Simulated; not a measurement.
Level of theory: DFT PBE, scalar-relativistic, plane waves, PAW. All cells share a 420 eV cutoff and Γ-centred k meshes spaced at most about 0.3 Å⁻¹ (about 0.25 or finer for metals, 2π included). No spin polarisation in the final relaxations.

Temperature and zero-point effects are left out. All come from trial cells, and lower structures may exist.

**Question.** Order these relaxed structures of ScAl2 by energy, lowest first, with the energy over the lowest of them.
A.

```
CELL_PARAMETERS angstrom
3.05943 0.00000 0.00000
-1.52971 2.64954 0.00000
0.00000 0.00000 7.13328
ATOMIC_POSITIONS crystal
Sc 0.00000 0.00000 0.00000
Al 0.33333 0.66667 0.65699
Al 0.66667 0.33333 0.34301
```

B.

```
CELL_PARAMETERS angstrom
1.56773 0.90513 6.81164
-1.56773 0.90513 6.81164
0.00000 -1.81025 6.81164
ATOMIC_POSITIONS crystal
Sc 0.00000 0.00000 0.00000
Al 0.78141 0.78141 0.78141
Al 0.21859 0.21859 0.21859
```

**Answer.** B (0 meV/atom), A (108 meV/atom). Forms: B R-3m; A Sc and Al ordered on fcc sites, P-3m1. Counting all near atoms (those within 1.25 times the shortest distance at each site): B has Sc 12, Al 12; A has Sc 12, Al 12.

Cells relaxed within their symmetry can be saddle points. The R-3m cell of ScAl2 came from shaking the P-3m1 one. Some types were kept out of the candidates beforehand, so the set may lack a known form.

Of two of the runs behind this (PBE cell relaxation; inputs of 3 atoms), the shorter took 25 s of wall time and the longer 2.8 min, on one thread of Arm Neoverse V1. Launch command: `dft run input.yaml --threads 1 --pin off --max-ram 2048MiB --backend cpu --events-out ev --progress --plain --runs-dir out`. The hosts were shared with other jobs. The program was a development build.
